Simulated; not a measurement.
The calculation used DFT PBE, scalar-relativistic, plane waves, PAW. Each cell gets a short relaxation within its symmetry: 420 eV, a coarse mesh through Γ, smearing of 0.2 eV, at most 16 steps to 0.08 eV/Å and 0.8 GPa. No spin polarisation. Energies are free energies per atom, good to about 0.1 eV/atom between metallic cells, end volumes are rough, and groups of ends are read at 0.1 Å.

Two trial cells of AlRu4, not yet relaxed:

A.

```yaml
crystal:
  lattice:
    - [2.81135, 0.00000, 0.00000]
    - [-1.40567, 2.43470, 0.00000]
    - [0.00000, 0.00000, 9.03983]
  atoms:
    - { symbol: Al, position: [0.00000, 0.00000, 0.00000] }
    - { symbol: Ru, position: [0.33333, 0.66667, 0.86586] }
    - { symbol: Ru, position: [0.33333, 0.66667, 0.37680] }
    - { symbol: Ru, position: [0.66667, 0.33333, 0.13414] }
    - { symbol: Ru, position: [0.66667, 0.33333, 0.62320] }
```

B.

```yaml
crystal:
  lattice:
    - [2.70000, 0.00000, 0.00000]
    - [-1.35000, 2.33827, 0.00000]
    - [0.00000, 0.00000, 10.45000]
  atoms:
    - { symbol: Al, position: [0.00000, 0.00000, 0.00000] }
    - { symbol: Ru, position: [0.33333, 0.66667, 0.20000] }
    - { symbol: Ru, position: [0.66667, 0.33333, 0.80000] }
    - { symbol: Ru, position: [0.66667, 0.33333, 0.40000] }
    - { symbol: Ru, position: [0.33333, 0.66667, 0.60000] }
```

Task: Compare their energies before and after the relaxation.

Result: As given, B is lower by 1.88 eV/atom. Relaxed, both fall into the same structure. A goes from P-3m1 at 12.4 Å³/atom to P-3m1 at 13.9 Å³/atom and gains 1.91 eV/atom. B goes from P-3m1 at 13.2 Å³/atom to P-3m1 at 13.9 Å³/atom and gains 0.03 eV/atom. The closest pair in A goes from Al–Ru at 2.03 Å to Ru–Ru at 2.62 Å. The closest pair in B goes from Al–Ru and Ru–Ru at 2.61 Å to Ru–Ru at 2.63 Å. At the end, in A: around Al lie 6 Ru at 2.65 Å and 6 Al at 2.76 Å; Ru on its first site is surrounded by 3 Al at 2.65 Å and 9 Ru at 2.65–2.76 Å; Ru on its second site has 12 Ru at 2.62–2.76 Å.

Of two of the runs behind this (PBE cell relaxation; inputs of 5 atoms), the shorter took 11 s of wall time and the longer 20 s, on one thread of Arm Neoverse V2. Launch command: `dft run input.yaml --threads 1 --pin off --max-ram 2560MiB --backend cpu --events-out ev --progress --plain --runs-dir out`. The hosts were shared, so the times are rough. The program was a development build.
